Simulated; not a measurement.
**GeBr₂: phonons across the zone**

Level of theory: DFT PBE, scalar-relativistic, plane waves, PAW. Cutoff 420 eV, 8×4×4 k-points (Γ-centred), fixed occupations. No spin polarisation. Phonons by linear response, acoustic sum rule imposed.

The cell, relaxed at this level:
```xyz
6
Lattice="4.0845 0.0000 0.0413 0.0000 6.9268 0.0000 -0.0734 0.0000 7.1285" Properties=species:S:1:pos:R:3 pbc="T T T"
Ge    3.0115    6.6791    5.1529
Ge    0.9996    3.2157    2.0169
Br    3.0327    5.2694    3.0347
Br    3.0547    1.9095    0.8334
Br    0.9784    1.8061    4.1352
Br    0.9564    5.3729    6.3365
```

It comes from a database structure that was distorted and then relaxed. The q mesh is coarse, so values between its points are rough. It needn't be the stable form of this composition. Modes under 40 cm⁻¹ are poorly fixed. No dispersion correction is applied, so modes and constants that involve weak contacts between layers, chains or molecules come out too soft.

Force constants from linear response on a 2×1×1 q mesh.

(1) Is the structure dynamically stable on this mesh?

(2) Give the frequencies (cm⁻¹; i marks imaginary ones) at the irreducible q points, in fractions of the reciprocal vectors, the Γ row without the LO field.

Results:

(1) Yes, on this mesh: no mode is imaginary. Between the mesh points the interpolation dips to 28i cm⁻¹.

(2)
```json
{"q": "0.000 0.000 0.000", "star": "1", "frequencies": "0 0 0 27 30 33 49 68 71 73 74 85 89 98 139 153 184 198"}
{"q": "-0.500 0.000 0.000", "star": "1", "frequencies": "30 30 43 43 48 48 63 63 71 71 76 76 104 105 161 161 176 176"}
```

Timing: the PBE phonon run behind this took 12 min of wall time on one thread of Intel Xeon 6975P-C (Granite Rapids), with a peak memory of 2.2 GiB. Command: `dft run input.yaml --threads 1 --pin off --max-ram 2560MiB --backend cpu --events-out ev --progress --plain --runs-dir out`. The host was shared with other jobs. The program was a development build.
